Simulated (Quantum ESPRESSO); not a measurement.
Runs of Quantum ESPRESSO 7.5 on PtS. The structure is hexagonal, space group P6_3mc (No. 186). Conventional cell: a = 4.091 Å, b = 4.091 Å, c = 6.700 Å, α = 90.00°, β = 90.00°, γ = 120.00°. Pt (site symmetry 3m) is surrounded by 4 S at 2.51 Å. Around S (site symmetry 3m) lie 4 Pt at 2.51 Å. The cell comes from a database or a generator and needn't be the stable form of this composition.

```csv
level,form of the LDA correlation,gap on the mesh (eV),pressure (GPa),moment (μB),largest force (eV/Å)
PW91+U,-,none,-13.6,0.00,(b)
RPBE+U,-,none,-11.6,0.00,0.24
PBEsol+U,-,none,-17.3,0.00,0.22
revPBE+U,-,none,(a),0.00,0.24
LDA+U,PW92,none,-19.0,0.00,0.22
```

Alike in all rows: task single point; potentials or basis PseudoDojo 0.4.1 SR LDA stringent; spin collinear, ferromagnetic start; Pt d U = 4 eV; cell as given; k mesh 5 × 5 × 3; cutoff (eV) 1034; smearing gaussian 0.05 eV.

**Question.** Estimate the missing entries.

**Answer.** (a) -12.2; (b) 0.23.

Caveats: the potentials were made for another functional, which shifts forces and pressure (some runs).

A k mesh can miss the band edges, and the runs leave out spin-orbit coupling on Pt.

A gap of «none» marks a metal or a gap under the smearing width.

Wall-clock times with 4 atoms in the input: LDA+U single point, 51 s; PW91+U single point, 59 s; PBEsol+U single point, 60 s; RPBE+U single point, 65 s; revPBE+U single point, 69 s. They ran on 2 MPI ranks of Arm Neoverse V2. Each time covers all that its run computed. The hosts were shared with other jobs, which can slow a run.
